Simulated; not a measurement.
**Mo3Se4 under strain: Field gradients at the nuclei**

The cell is a COD entry, relaxed with PBE at fixed cell and then changed (z compressed by 2 %, ions relaxed).

```yaml
crystal:
  lattice:
    - [4.77250, 2.75540, 3.66194]
    - [-4.77250, 2.75540, 3.66194]
    - [0.00000, -5.51081, 3.66194]
  atoms:
    - { symbol: Mo, position: [0.22079, 0.41348, 0.54322] }
    - { symbol: Mo, position: [0.54322, 0.22079, 0.41348] }
    - { symbol: Mo, position: [0.41348, 0.54322, 0.22079] }
    - { symbol: Mo, position: [0.77921, 0.58652, 0.45678] }
    - { symbol: Mo, position: [0.45678, 0.77921, 0.58652] }
    - { symbol: Mo, position: [0.58652, 0.45678, 0.77921] }
    - { symbol: Se, position: [0.37581, 0.12860, 0.74730] }
    - { symbol: Se, position: [0.74730, 0.37581, 0.12860] }
    - { symbol: Se, position: [0.12860, 0.74730, 0.37581] }
    - { symbol: Se, position: [0.62419, 0.87140, 0.25270] }
    - { symbol: Se, position: [0.25270, 0.62419, 0.87140] }
    - { symbol: Se, position: [0.87140, 0.25270, 0.62419] }
    - { symbol: Se, position: [0.20773, 0.20773, 0.20773] }
    - { symbol: Se, position: [0.79227, 0.79227, 0.79227] }
```

Atoms are numbered from 1 in the order listed; like atoms form one site, named after its first atom.

Method: Kohn–Sham DFT, PBE, plane waves and PAW, scalar-relativistic, 420 eV cutoff, Γ-centred 6×6×6 k-points, Fermi–Dirac smearing 0.05 eV.

V_zz is the principal component of the electric field gradient with the largest magnitude, η = (V_xx − V_yy)/V_zz and C_Q = eQV_zz/h.

⁹⁵Mo: I = 5/2, Q = -22.00 mb. Nuclear quadrupole moments: year-2017 set (Pyykkö).

(1) What field gradients does the calculation give at each kind of site?

Answers

(1) 

```
site  atoms (order as listed)                                    first shell  V_xx, V_yy, V_zz (10²¹ V/m²)     η  C_Q (MHz)
  Mo         1, 2, 3, 4, 5, 6  5 Se at 2.53–2.59 Å; also 4 Mo at 2.68–2.82 Å            -0.80, -3.23, 4.03  0.60      -2.14
 Se7      7, 8, 9, 10, 11, 12                            4 Mo at 2.53–2.59 Å             1.06, 7.82, -8.88  0.76          –
Se13                   13, 14                                 3 Mo at 2.55 Å             1.50, 1.50, -2.99  0.00          –
```

An axis of threefold or higher order runs through Se13, so V_zz lies along it and η is zero.

Se has no stable isotope with a ground-state quadrupole moment in the table, so no C_Q is given.

With no gap above 0.1 eV, as in a metal, the gradients can converge slowly in k. Without spin–orbit coupling (the program notes it for Mo) the gradients can shift by some per cent, and by up to a factor of two, as the program warns.

The relaxation (4 steps) took 90 s of wall time (5.6 min of CPU time) and 1.9 GiB at its peak, on 4 threads of Intel Xeon Platinum 8259CL CPU @ 2.50GHz (Skylake/Cascade Lake) (x86_64; 16 cores open to the job, memory cap 8.0 GiB, no GPU), a shared host with a load of 0.5 a core.
